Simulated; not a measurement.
All numbers below come from DFT PBE, scalar-relativistic, plane waves, PAW. Settings: cutoff 420 eV, Γ-centred meshes spaced at most about 0.3 Å⁻¹, and about 0.25 Å⁻¹ or finer for metals (2π included), Gaussian smearing. No spin polarisation.

All energies are static (0 K, no zero-point motion).

Two forms of Ga₄SbAs were relaxed alike.

A.

```xyz
6
Lattice="0.0000 4.8034 4.8034 4.8034 0.0000 4.8034 4.8034 4.8034 0.0000" Properties=species:S:1:pos:R:3 pbc="T T T"
Ga    0.9091    3.8943    3.8943
Ga    3.8943    0.9091    3.8943
Ga    3.8943    3.8943    0.9091
Ga    0.9091    0.9091    0.9091
Sb    2.4017    2.4017    2.4017
As    4.8034    4.8034    4.8034
```

B.

```xyz
6
Lattice="8.3108 0.0000 0.0000 0.0000 8.3108 0.0000 0.0000 0.0000 5.3989" Properties=species:S:1:pos:R:3 pbc="T T T"
Ga    2.7512    0.0000    0.0000
Ga    5.5595    0.0000    0.0000
Ga    0.0000    5.5595    0.0000
Ga    0.0000    2.7512    0.0000
Sb    0.0000    0.0000    0.0000
As    0.0000    0.0000    2.6995
```

**Question.** Which form is favoured at zero pressure, and by what margin per atom?

**Answer.** A is lower, by 164 meV/atom. A has space group F-43m (No. 216), 36.9 Å³/atom and no gap on its mesh; B has space group P4/mmm (No. 123), 62.1 Å³/atom and no gap. Counting As or Sb atoms around Ga (for each partner element, those within 1.25 times its shortest distance or 1.15 times the sum of covalent radii, where it is the nearest in units of that sum or under 1.3), A and B both have Ga 1. The denser one is the lower, and pressure would at first widen the difference. Even the lower one lies +0.73 eV/atom against the reference forms of the elements (uncorrected), so neither is stable at this level. Both come from invented guesses. The lowest form computed isn't among them: it has space group F-43m (No. 216), 21.0 Å³/atom and lies 0.51 eV/atom below the best shown.

These runs have no spin–orbit coupling, which can matter for Sb. As stands nearly free of neighbours here, and without spin polarisation the energy of such atoms comes out too high. Cells relaxed within their symmetry can be saddle points. Some types were kept out of the candidates beforehand, so the set may lack a known form.
